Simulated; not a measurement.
## Single run: YSn$_{3}$

input.yaml:

```yaml
crystal:
  lattice:
    - [4.66652544, -0.04877978, 0.00659956]
    - [-0.04877978, 4.69902064, 0.05128666]
    - [0.00659956, 0.05128666, 4.77166137]
  atoms:
    - { symbol: "Y", position: [0.942762, 0.91615, 0.990584] }
    - { symbol: Sn, position: [0.983716, 0.489619, 0.403781] }
    - { symbol: Sn, position: [0.410323, 0.911781, 0.492487] }
    - { symbol: Sn, position: [0.498528, 0.575208, 0.036359] }
kpoints:
  mp_grid: { grid: [4, 4, 4], shift: [0.0, 0.0, 0.0] }
magnetization:
  spin_polarized: false
scf:
  occupations: { method: fermi_dirac, width: 0.05 }
hamiltonian:
  pseudopotentials: { kind: paw }
  xc: pbe
  hubbard: { sites: [{ species: "Y", l: d, u_eff: 3.0 }], double_counting: fll }
basis:
  ecutwfc: 420
output:
  forces: true
  stress: true
  eigenvalues: true
```

Launch command:

```bash
dft run input.yaml --threads 1 --pin off --max-ram 2560MiB --backend cpu --events-out ev --progress --plain --runs-dir out
```

Origin of the cell: a known structure type with other elements, at an estimated volume, so it need not be a known compound.

Output (shortened):

```
SCF iter   1: F=—  HF=-21918.351730 eV  Δρ=3.31e-2  dr2=2.71e0
SCF iter   2: F=—  HF=-21918.052441 eV  Δρ=1.91e-2  dr2=9.64e-1
SCF iter   3: F=—  HF=-21917.854927 eV  Δρ=3.94e-3  dr2=3.97e-2
SCF iter   4: F=—  HF=-21917.851633 eV  Δρ=1.58e-3  dr2=5.72e-3
SCF iter   5: F=—  HF=-21917.850884 eV  Δρ=5.30e-4  dr2=7.56e-4
SCF iter   6: F=—  HF=-21917.850848 eV  Δρ=1.54e-4  dr2=4.88e-5
SCF iter   7: F=—  HF=-21917.850846 eV  Δρ=6.18e-5  dr2=4.66e-6
SCF iter   8: F=—  HF=-21917.850845 eV  Δρ=1.83e-5  dr2=4.40e-7
SCF iter   9: F=-21917.850845 eV  HF=-21917.850845 eV  Δρ=5.50e-6  dr2=6.08e-8
SCF 1 converged in 9 iterations: F = -21917.850845 eV  dr2 = 6.08e-8
SCF converged after 9 iterations
Free energy (F): -21917.850845 eV
Harris-Foulkes:  -21917.850845 eV  (|F-HF|=8.99e-9)
Internal energy: -21917.827711 eV  (E = F + TS)
E sigma→0 (E₀):  -21917.839278 eV
Entropy (-TS):   -0.023134 eV (-5.784 meV/atom)
Fermi energy:    12.011297 eV
--- Per-component energies (eV) ---
  E_band       = -311.865244
  E_kinetic    = 876.954664
  E_local      = -3351.006727  (includes V_loc(G=0)·N_el)
  E_nonlocal   = -46.458238
  E_hartree    = 1909.863040
  E_xc         = -1326.601202
  E_vxc        = -494.682472  (∫ρ·V_xc dr)
  E_hubbard    = 2.501812  (on-site DFT+U / exact-exchange correction)
  E_vhub       = 1.765170  (the Hubbard potential's part of the band-sum identity)
  E_paw        = -15233.824780  (= ΣΔE_a)
  E_vpaw       = -1118.165230  (= ΣTr[D̂ρ^β])
  E_aug_tail   = 0.000002  (compensation charges beyond the density's cutoff)
  E_ewald      = -4749.256281
  E_smearing   = -0.023134  (= −TS)
  Σ components = -21917.850845   (vs F -21917.850845, Δ=0.00e0)
--- Forces (eV/Å), atoms counted from 1 ---
  atom   1  Y      1.975551     4.434965    -2.094031
  atom   2  Sn    -0.106781    -2.710974     2.489332
  atom   3  Sn     0.825662     2.246919     0.990605
  atom   4  Sn    -2.694457    -3.970820    -1.385895
  max |Σ_I F_I| component: 9.05e-5 eV/Å
--- Stress (GPa, compression-positive) ---
       19.281476       6.493492       1.584779
        6.493492      15.037359      -2.838240
        1.584778      -2.838240      12.744587
  P = ⅓ Tr σ = 15.6878 GPa (156.878 kbar)
Occupation matrices written to <dir>
```

Caveats: no moments, though an odd count or open d shells may carry them; the k mesh is coarse if the cell is a metal.

The run took 14 s on 1 thread of Intel(R) Xeon(R) Platinum 8259CL CPU @ 2.50GHz (Skylake/Cascade Lake), with other jobs on the host, peak memory 0.54 GiB, from the program's own first density.
